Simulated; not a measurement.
This VTe8Mo3 structure is the end of a relaxation. The cell was found from a structure generator's guess, not taken from experiment.

Level of theory: DFT PBE, scalar-relativistic, plane waves, PAW. Cutoff 420 eV, Γ-centred mesh, Gaussian smearing, collinear spin.

```xyz
12
Lattice="3.5674 0.0000 0.0000 -1.7837 3.0894 0.0000 0.0000 0.0000 30.3918" Properties=species:S:1:pos:R:3 pbc="T T T"
V     0.0000    2.0596    0.0000
Te    0.0000    2.0596    5.7498
Te    0.0000    2.0596   21.0336
Te    1.7837    1.0298   28.6295
Te    1.7837    1.0298   13.3917
Te    1.7837    1.0298    1.7622
Te    1.7837    1.0298   17.0001
Te    0.0000    2.0596    9.3582
Te    0.0000    2.0596   24.6420
Mo    0.0000    2.0596   15.1959
Mo    1.7837    1.0298    7.5540
Mo    1.7837    1.0298   22.8378
```

Energies over the elements count from the elements' standard structures at the same level, with no fitted energy shifts.

**Question.** Find its symmetry and describe it.

**Answer.** P-6m2 (No. 187), with V and Mo ordered on 2H molybdenite sites. Conventional cell: a = 3.567 Å, c = 30.392 Å. V has 6 Te at 2.71 Å; Te on its first site is surrounded by 3 Mo at 2.74 Å; Te on its second site has 3 Mo at 2.74 Å; Mo on a site of symmetry -6m2 has 6 Te at 2.74 Å; 3 more sites not described.

**Question.** How far does it lie from the elements in energy?

**Answer.** −0.277 eV/atom. Whether it is stable depends on the other phases of the system, which aren't compared here.

**Question.** Is it a metal?

**Answer.** No, the gap on the 12×12×2 mesh is 0.11 eV.

**Question.** Which magnetic moments does it keep?

**Answer.** 0.08 μB per atom net, the space between the atoms included; by site: V 1.0 μB.

The last run used collinear spin, a 12×12×2 mesh (in the run's order of axes) for its 12-atom cell and Gaussian smearing of 0.10 eV. No dispersion correction is applied, so the spacing and binding between layers, chains or molecules are poorly described. Spin–orbit coupling, which can matter for Te, is left out. Kohn–Sham gaps at this level usually fall short of measured ones. The missing spin–orbit coupling can work the other way here. The reference form of Te is held partly by dispersion forces, which this level lacks. The magnetic state reached may not be the lowest. Small gaps are read on the mesh alone, and bands can cross between its points. Symmetry constrained the relaxation, so the result can be a saddle point.

Wall times with 12 atoms in the input, where recorded: PBE single point, 72 s; PBE cell relaxation (3 runs), 4.1 to 19 min each. They ran on 4 threads of Intel Xeon at 2.5 GHz (Skylake/Cascade Lake). Launch command: `dft run input.yaml --threads 4 --pin off --max-ram 8192MiB --backend cpu --events-out ev --progress --plain --runs-dir out`. This isn't a like-for-like benchmark. The hosts were shared, so the times are rough. The program was a development build.
